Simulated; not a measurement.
Cu Kα1 powder pattern (kinematic, no thermal factors).
2θ (°) (relative intensity): 19.38 (1), 23.27 (1), 24.29 (32), 24.44 (100), 25.72 (2), 26.49 (1), 28.25 (18), 29.25 (2), 40.29 (42), 40.48 (45), 40.79 (1), 44.60 (3), 47.61 (14), 47.77 (30), 47.86 (16), 49.77 (1), 50.10 (4), 50.72 (2), 58.44 (14), 61.79 (1), 64.02 (5), 64.22 (6), 64.43 (13), 66.02 (3), 66.29 (3), 69.40 (1), 73.11 (5), 73.50 (14), 73.63 (7), 76.51 (1), 78.54 (3), 78.73 (6), 78.85 (7), 78.90 (1), 87.07 (3), 87.56 (5)

The pattern is computed from a structure relaxed with DFT PBE, scalar-relativistic, plane waves, PAW. No spin polarisation. Its elements are Mg, Te, Zn.

Task: Give the structure.

Result: Mg2Zn3Te5.
Space group R3m:H (No. 160). a = 4.453 Å, b = 4.453 Å, c = 54.911 Å, α = 90.00°, β = 90.00°, γ = 120.00°
```
atom  site  symmetry       x       y       z
  Mg    3a        3m  0.3333  0.6667  0.0646
  Mg    3a        3m  0.6667  0.3333  0.1348
  Zn    3a        3m  0.6667  0.3333  0.3309
  Zn    3a        3m  0.0000  0.0000  0.2024
  Zn    3a        3m  0.3333  0.6667  0.2667
  Te    3a        3m  0.3333  0.6667  0.0133
  Te    3a        3m  0.6667  0.3333  0.0836
  Te    3a        3m  0.0000  0.0000  0.1536
  Te    3a        3m  0.3333  0.6667  0.2179
  Te    3a        3m  0.6667  0.3333  0.2822
```

A pattern alone doesn't exclude other cells with like lines; this is the one computed.

It was reached by relaxing an invented guess, and it needn't be the stable form of this composition.

Wall time of the runs with 10 atoms in the input, where recorded: PBE cell relaxation, 3 min; PBE single point, 4.4 min. They ran on 4 threads of Intel Xeon at 2.5 GHz (Skylake/Cascade Lake). Launch command: `dft run input.yaml --threads 4 --pin off --max-ram 8192MiB --backend cpu --events-out ev --progress --plain --runs-dir out`. The times give a sense of scale, and aren't a controlled comparison. The hosts were shared with other jobs. The program was a development build.
